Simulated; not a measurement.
## Run, HfNCl

Input file of the program:

```yaml
crystal:
  lattice:
    - [4.049135, 0.0, 0.0]
    - [0.0, 3.502627, 0.0]
    - [0.0, 0.0, 8.502545]
  atoms:
    - { symbol: Cl, position: [0.25, 0.25, 0.3393] }
    - { symbol: Cl, position: [0.75, 0.75, 0.6607] }
    - { symbol: "N", position: [0.25, 0.25, 0.959] }
    - { symbol: "N", position: [0.75, 0.75, 0.041] }
    - { symbol: Hf, position: [0.25, 0.75, 0.1] }
    - { symbol: Hf, position: [0.75, 0.25, 0.9] }
  symmetry: { tolerance: 0.0003 }
kpoints:
  mp_grid: { grid: [8, 10, 4], shift: [0, 0, 0] }
  band_path:
    path:
      - [0.0, 0.0, 0.0]
      - [0.0, 0.5, 0.0]
      - [-0.5, 0.5, 0.0]
      - [-0.5, 0.0, 0.0]
      - [0.0, 0.0, 0.0]
      - [0.0, 0.0, 0.5]
      - [0.0, 0.5, 0.5]
      - [-0.5, 0.5, 0.5]
      - [-0.5, 0.0, 0.5]
      - [0.0, 0.0, 0.5]
      - [0.0, 0.5, 0.0]
    npoints: 6
magnetization:
  spin_polarized: false
scf:
  occupations: { method: fermi_dirac }
  lower_state_search: "off"
  max_iter: 200
hamiltonian:
  pseudopotentials: { kind: paw }
  xc: pbe
total_charge: -1
basis:
  ecutwfc: 420
  fft_grid_basis: typed
output:
  forces: true
  stress: true
  eigenvalues: true
  bader: true
  populations: true
  elf: true
  write_potential: true
  volumetric_format: npy
  dos:
    e_range: [-12, 8]
    de: 0.05
    projected: { site_lists: { Cl: [Cl], Hf: [Hf], "N": ["N"] } }
checkpoint:
  read: saved_state
```

The run starts from an earlier solution of this cell. 

Parts of the output:

```
Pseudopotentials: kind: paw
Pseudopotential: Cl, paw, valence charge 7, recommended cutoff 420 eV (normal), Cl.paw
Pseudopotential: N, paw, valence charge 5, recommended cutoff 420 eV (normal), N.paw
Pseudopotential: Hf, paw, valence charge 26, recommended cutoff 420 eV (normal), Hf.paw
Functional definition: PBE
  exchange = pbe_x(kappa = kappa, mu = beta*pi^2/3)
  correlation = pbe_c(beta = beta)
Crystal: 6 atoms, lattice volume = 120.588 Å³
Basis set: ecut = 420 eV, 2371 PW (Γ), exchange–correlation on 60×48×120 points (8 copies of the dense FFT grid, shifted against one another)
Bands: 47, of which v1, the nominal top of the filled ones, is band 39 counted from 1 (38 counted from 0)
Symmetry: 8 space group operations
Space group: Pmmn (ITA 59), of the structure as read, at distance tolerance 1.5e-3 Å
k-points: 90 of 320
Initial density: read from a saved state, or passed on in memory by an earlier SCF of this step, an earlier step, the calling program or the single point that the run made first
Functional: x = pbe(κ = 0.804, μ = 0.2195), c = pbe(β = 0.0667)
SCF iter   1: F=—  Δρ=1.75e-3  dr2=1.78e-2
SCF iter   2: F=—  Δρ=1.14e-3  dr2=2.07e-3
SCF iter   3: F=—  Δρ=7.07e-4  dr2=1.54e-3
SCF iter   4: F=—  Δρ=1.95e-4  dr2=7.16e-5
SCF iter   5: F=—  Δρ=7.72e-5  dr2=8.83e-6
SCF iter   6: F=—  Δρ=3.60e-5  dr2=9.82e-7
SCF iter   7: F=—  Δρ=1.48e-5  dr2=3.09e-7
SCF iter   8: F=-34369.0024 eV  Δρ=4.99e-6  dr2=3.59e-8
Free energy (F): -34369.0024 eV
Harris-Foulkes:  -34369.0024 eV  (|F-HF|=2.99e-9)
Internal energy: -34368.8600 eV  (E = F + TS)
E sigma→0 (E₀):  -34368.9312 eV
Entropy (-TS):   -0.1424 eV (-23.735 meV/atom)
Fermi energy:    11.9290 eV
--- Forces (eV/Å), atoms counted from 1 ---
  atom   1  Cl     0.0000     0.0000    -0.2565
  atom   2  Cl     0.0000     0.0000     0.2565
  atom   3  N      0.0000     0.0000    -0.7143
  atom   4  N      0.0000     0.0000     0.7143
  atom   5  Hf     0.0000     0.0000    -0.0684
  atom   6  Hf     0.0000     0.0000     0.0684
--- Stress (GPa, compression-positive) ---
        8.1646       0.0000       0.0000
        0.0000       1.4534       0.0000
        0.0000       0.0000      -2.4170
  P = ⅓ Tr σ = 2.4003 GPa (24.003 kbar)
--- Löwdin populations: 6 sites ---
  site symbol       q [e]
     0     Cl      7.4304
     1     Cl      7.4304
     2      N      5.7554
     3      N      5.7554
     4     Hf     25.2081
     5     Hf     25.2081
  spilling = 0.0028 (of n_electrons = 77.0000)
--- Bader charges: 6 sites ---
  site symbol  charge [e]  shift [e]
     0     Cl     -0.8107     0.0001
     1     Cl     -0.8107     0.0001
     2      N     -1.7670     0.0048
     3      N     -1.7670     0.0048
     4     Hf      2.0777     0.0047
     5     Hf      2.0777     0.0047
```

Total energies depend on the potentials used, so only differences within one code and one set of settings carry meaning.

Origin: a known structure type with other elements, at an estimated volume, so it need not be a known compound. Caveats: many states at the Fermi level without spin polarisation, so a magnetic state may lie lower; charged cell with a uniform background.

The run behind this (6 atoms in its input) took 78 s (wall time) on one thread (processor not recorded). The program was a development build.
